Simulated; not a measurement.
## Trial structures of Sc3Ta: starts and ends

All numbers below come from DFT PBE, scalar-relativistic, plane waves, PAW. All cells share a 420 eV cutoff and Γ-centred k meshes spaced at most about 0.3 Å⁻¹ (about 0.25 or finer for metals, 2π included). No spin polarisation in the final relaxations.

Each guess was relaxed in cell and atoms at zero pressure, within the symmetry of its start. These are static total energies at zero pressure. Coordination counts all near atoms (those within 1.25 times the shortest distance at each site; a plus sign parts nearer from farther groups; a slash parts the counts of unlike sites).

| guess | made from | start group | V start (Å³/atom) | end group | V end (Å³/atom) | coordination at the end | gap on mesh (eV) | E over the lowest end (meV/atom) |
| --- | --- | --- | --- | --- | --- | --- | --- | --- |
| 1 | random cell | P6/mmm | 18.7 | P6/mmm (Li3N) | 28.6 | Sc 2/6, Ta 2+6 | 0 | 672 |
| 2 | VPt3 type | Pm-3m | 17.2 | Pm-3m (Cu3Au (L1_2)) | 21.9 | Sc 12, Ta 12 | 0 | 47 |
| 3 | NbF3 type | Pm-3m | 21.0 | ? | ? | ? | ? | ? |
| 4 | BaCa3 type | P6_3/mmc | 24.0 | P6_3/mmc (Ni3Sn (D0_19)) | 22.1 | Sc 12, Ta 12 | 0 | 0 |

Guess 3 as it starts:

Space group Pm-3m (No. 221). a = 4.383 Å, b = 4.383 Å, c = 4.383 Å, α = 90.00°, β = 90.00°, γ = 90.00°
```json
{"atom": "Sc", "site": "3d", "symmetry": "4/mm.m", "x": "0.5000", "y": "0.0000", "z": "0.0000"}
{"atom": "Ta", "site": "1a", "symmetry": "m-3m", "x": "0.0000", "y": "0.0000", "z": "0.0000"}
```

Task: Predict the end of this guess and its energy over the lowest end.

Result: It ends in the ReO3 type, space group Pm-3m (No. 221), with a = 5.258 Å, 36.3 Å³/atom and a gap of 0.05 eV. It lies 1.03 eV/atom over the lowest end, above guess 1 and so the highest of the set. Counting all near atoms, this end has Sc 2, Ta 6 and the lowest (guess 4) has Sc 12, Ta 12.

```cif
data_structure
_symmetry_space_group_name_H-M 'Pm-3m'
_symmetry_Int_Tables_number 221
_cell_length_a 5.2581
_cell_length_b 5.2581
_cell_length_c 5.2581
_cell_angle_alpha 90.000
_cell_angle_beta 90.000
_cell_angle_gamma 90.000
_cell_volume 145.38
loop_
_atom_site_label
_atom_site_type_symbol
_atom_site_symmetry_multiplicity
_atom_site_Wyckoff_symbol
_atom_site_fract_x
_atom_site_fract_y
_atom_site_fract_z
_atom_site_occupancy
Sc1 Sc 3 d 0.50000 0.00000 0.00000 1
Ta1 Ta 1 a 0.00000 0.00000 0.00000 1
```

The zero of energy is the elements' standard structures at the same level; no fitted shifts are applied.

Task: Is the lowest end bound against the elements?

Result: No: its formation energy is +0.13 eV/atom. A positive value: parting into the elements would lower its energy.

These runs have no spin–orbit coupling, which can matter for Ta. Cells relaxed within their symmetry can be saddle points. A lower structure may well exist outside this small set. Some structure types and database cells were kept out of the candidates from the start, so a known form may be missing.

Run times: 4 of the runs behind this (PBE cell relaxation; inputs of 4 to 8 atoms) took 46 to 98 s of wall time each, on one thread of Intel Xeon at 2.7 GHz. Launch command: `dft run input.yaml --threads 1 --pin off --max-ram 2560MiB --backend cpu --events-out ev --progress --plain --runs-dir out`. The hosts were shared, and the program was a development build.
